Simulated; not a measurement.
Theory: DFT PBE, scalar-relativistic, plane waves, PAW. All cells share a 420 eV cutoff and Γ-centred k meshes spaced at most about 0.3 Å⁻¹ (about 0.25 or finer for metals, 2π included). No spin polarisation.

Each guess is relaxed in cell and atoms at zero pressure, on a coarse mesh first where it starts far from rest and then on a converged one. The steps can't lower the symmetry of the start, but it can rise. Energies are static (0 K, no zero-point motion).

Two unrelaxed guesses for Ga5As3N2:

A.

```xyz
10
Lattice="-1.8699 1.8699 13.2222 1.8699 -1.8699 13.2222 1.8699 1.8699 -13.2222" Properties=species:S:1:pos:R:3 pbc="T T T"
Ga    0.0000    0.0000   13.2222
Ga    0.0000    0.0000   23.7999
Ga    0.0000    0.0000    7.9333
Ga    0.0000    0.0000   18.5111
Ga    0.0000    0.0000    2.6444
As    0.0000    0.0000    0.0000
As    0.0000    0.0000   21.1555
As    0.0000    0.0000    5.2889
N     0.0000    0.0000   15.8666
N     0.0000    0.0000   10.5777
```

B.

```xyz
10
Lattice="5.9131 -2.6444 0.0000 5.9131 2.6444 0.0000 -5.9131 0.0000 5.9131" Properties=species:S:1:pos:R:3 pbc="T T T"
Ga    2.9566    0.0000    2.9566
Ga    7.6871    0.0000    0.5913
Ga    6.5045    0.0000    4.1392
Ga   -0.5913    0.0000    1.7739
Ga   -1.7739    0.0000    5.3218
As    4.1392    0.0000    5.3218
As   -2.9566    0.0000    2.9566
As    1.7739    0.0000    0.5913
N     0.5913    0.0000    4.1392
N     5.3218    0.0000    1.7739
```

Task: Which guess leads to the lower structure, and by how much?

Result: B ends lower, by 167 meV/atom. A: I4/mmm at 18.5 Å³/atom → I4/mmm at 16.8 Å³/atom; B: C2/m at 18.5 Å³/atom → C2/m at 17.5 Å³/atom. The shortest distance is 1.95 Å (Ga–N) in the end of A and 1.89 Å (Ga–N) in the end of B. End of A. Conventional cell: a = 3.560 Å, c = 26.544 Å. Ga on a site of symmetry 4/mmm has 2 N at 2.26 Å and 4 As at 2.52 Å; As on a site of symmetry 4/mmm has 6 Ga at 2.46–2.52 Å; around N lie 1 Ga at 1.95 Å, 1 Ga at 2.26 Å and 4 Ga at 2.52 Å; 3 more sites not described. End of B. Conventional cell: a = 9.503 Å, b = 5.071 Å, c = 8.565 Å, β = 122.0°. Around Ga on a site of symmetry 2/m lie 2 As at 2.54 Å and 2 As at 2.91 Å; around As on a site of symmetry m lie 4 Ga at 2.53–2.70 Å, 1 As at 2.70 Å and 1 Ga at 2.91 Å; around N lie 3 Ga at 1.89–2.04 Å; 3 more sites not described.

Ends held by symmetry can be saddle points. Neither end is the lowest form computed: that has As and N ordered on zinc blende sites, space group I-4m2 (No. 119) and lies 263 meV/atom below the better end. Even the lowest of the cells shown lies +0.12 eV/atom against the elements. Weakly bound directions are ill-defined at this level, which has no dispersion term (I4/mmm), and this can change margins and order among such cells. Some structure types and database cells were kept out of the candidates from the start, so a known form may be missing.
